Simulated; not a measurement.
The calculation used an electronic-structure code, DFT PBE, scalar-relativistic, plane waves, PAW. All cells share a 420 eV cutoff and Γ-centred k meshes spaced at most about 0.3 Å⁻¹ (2π included). No spin polarisation.

All energies are static (0 K, no zero-point motion).

Compare these two cells of Mg2BeS3, each relaxed at this level.

A.

```xyz
12
Lattice="5.7985 -3.3455 0.0000 5.7985 3.3455 0.0000 0.0000 0.0000 6.1337" Properties=species:S:1:pos:R:3 pbc="T T T"
Mg    7.6710    1.1550    3.0568
Mg    3.9259   -1.1550    6.1236
Mg    3.9259    1.1550    3.0568
Mg    7.6710   -1.1550    6.1236
Be    5.7985    2.3019    6.1059
Be    5.7985   -2.3019    3.0390
S     4.0596    1.2308    0.5939
S     7.5373    1.2308    0.5939
S     5.7985   -2.4696    0.8966
S     7.5373   -1.2308    3.6607
S     4.0596   -1.2308    3.6607
S     5.7985    2.4696    3.9635
```

B.

```xyz
6
Lattice="-1.8932 5.7502 2.7471 1.8932 -5.7502 2.7471 1.8932 5.7502 -2.7471" Properties=species:S:1:pos:R:3 pbc="T T T"
Mg    1.8932   -1.8598    2.7379
Mg    1.8932    1.8598    2.7379
Be    0.0000    0.0000    5.4610
S     0.0000    1.7496    4.2705
S     1.8932    4.0006    1.5234
S     1.8932    0.0000    1.1256
```

**Question.** Which would you expect to be lower, and how large is the difference?

**Answer.** A is lower, by 28 meV/atom. A has Mg and Be ordered on wurtzite sites, space group Cmc2_1 (No. 36), 19.8 Å³/atom and a gap of 3.74 eV on its mesh; B has Mg and Be ordered on zinc blende sites, space group Imm2 (No. 44), 19.9 Å³/atom and a gap of 3.37 eV. In A, Mg has 4 S at 2.46–2.47 Å; Be has 4 S at 2.13–2.15 Å; S on a site of symmetry 1 has 1 Be at 2.13 Å and 3 Mg at 2.46–2.47 Å; 1 more site not described. In B, around Mg lie 4 S at 2.44–2.46 Å; Be is surrounded by 4 S at 2.12–2.22 Å; around S on a site of symmetry m lie 1 Be at 2.12 Å and 3 Mg at 2.44–2.46 Å; 1 more site not described. Both come from invented guesses.

Kohn–Sham gaps at this level usually fall short of measured ones. Cells relaxed within their symmetry can be saddle points.
